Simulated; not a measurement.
A set of 12 reactions (hydrogen abstraction), with CCSD(T)/CBS values in kJ/mol:

```csv
reaction,ΔE
`O[SiH2]O` + `[CH3]`• → `[O][SiH2]O`• + CH₄,62.8
`[SH][GeH3]` + `[CH3]`• → `[S][GeH3]`• + CH₄,-75.1
`[Li][OH]` + F• → `[Li][O]`• + H–F,-56.4
H₂ + `[CH3]`• → H• + CH₄,-12.4
`CO[SiH](O)Cl` + `[SiH3]`• → `CO[Si](O)Cl`• + SiH₄,19.6
`C[S][SnH3]` + `[OH]`• → `C[S][SnH2]`• + H₂O,-200.1
`C[S][SnH3]` + `F[C](F)F`• → `C[S][SnH2]`• + `FC(F)F`,-149.5
H₂ + `[OH]`• → H• + H₂O,-68.7
`CN[SiH2]Cl` + `F[C](F)F`• → `C[N][SiH2]Cl`• + `FC(F)F`,6.9
`CN[SiH2]Cl` + `[CH3]`• → `C[N][SiH2]Cl`• + CH₄,13.5
`[SH][GeH3]` + `[OH]`• → `[S][GeH3]`• + H₂O,-132.4
`CO[SiH](O)Cl` + Cl• → `CO[SiH]([O])Cl`• + HCl,99.7
```

Program: an electronic-structure code. Geometries: PBE0-D4/def2-TZVP. ΔE: electronic, gas phase. CBS: MP2 limit from def2 TZ/QZ plus the TZ coupled-cluster correction, frozen cores. Small cases extrapolate CCSD(T) itself. Functionals use def2-TZVPP. B3LYP here is the variant with VWN-RPA as its local correlation; programs differ in this. Open shells (•) are unrestricted, without spin–orbit coupling. Spin–orbit coupling would lower the free atoms: a little for Cl, F. Elements past krypton have def2 core potentials. For Ge, Li, Sn outer-core shells are correlated without core-valence functions, so the limit isn't a true one: a few kJ/mol of doubt a bond, and 10 to 20 or more in all where bonds break to atoms. Scalar relativity is left out up to krypton. Each species was taken in one conformer, which may not be the lowest.

Give the mean, mean absolute and largest difference (level minus CCSD(T)/CBS, kJ/mol) for: PBE-D4, r2SCAN-D4, PBE0-D4, B3LYP-D4, ωB97X-V, ωB97M-V, B2PLYP, PBE, PBE0, B3LYP, SCS-MP2/def2-TZVPP, HF/def2-QZVPP, MP2/def2-QZVPP, HF/CBS(def2). (Estimate.)

The program gave:
```
             level   mean  mean absolute  largest
            PBE-D4  -11.4           11.9    -28.0
         r2SCAN-D4   -1.2            8.7    -25.4
           PBE0-D4   -3.6            6.1    -16.9
          B3LYP-D4   -3.1            8.6    -21.3
           ωB97X-V   -1.7            8.6    -19.2
           ωB97M-V   -2.9            5.7    -14.8
            B2PLYP   -1.2            4.1     -9.3
               PBE  -12.1           12.4    -29.7
              PBE0   -4.2            6.3    -17.8
             B3LYP   -4.2            9.5    -22.3
SCS-MP2/def2-TZVPP    2.2            4.9     11.7
     HF/def2-QZVPP   12.2           28.0     80.8
    MP2/def2-QZVPP   -0.2           13.7    -31.7
      HF/CBS(def2)   12.1           27.9     80.6
```

The largest T1 diagnostic in the set is 0.019, for `[O][SiH2]O`• (customary mark 0.045).

CCSD(T)/CBS is a level of theory with its own doubt, and the functionals carry their triple-zeta basis error, so these figures describe this set and don't rank the functionals.

Wall times of runs on species here (2 to 10 atoms): PBE0-D4/def2-TZVPP single point (24 runs), 0.05 to 20 s each on 2 to 4 threads; B3LYP-D4/def2-TZVPP single point (24 runs), 0.1 to 19 s each on 2 to 4 threads; B97M-V/def2-TZVPP single point (21 runs), 0.15 to 21 s each on 2 to 4 threads; wB97M-V/def2-TZVPP single point (24 runs), 0.15 to 56 s each on 2 to 4 threads; PBE0-D4/def2-TZVP relaxation (24 runs), 0.15 s to 1.9 min each on 2 to 4 threads, plus one NVIDIA H100 GPU for 3 of the runs; PBE0-D4/def2-TZVP vibrational analysis (21 runs), 0.15 s to 2.9 min each on 2 to 4 threads. They ran on various AMD EPYC and Arm Neoverse processors (where recorded). Some hosts and some GPUs were shared, so the times are rough. The program was a development build.
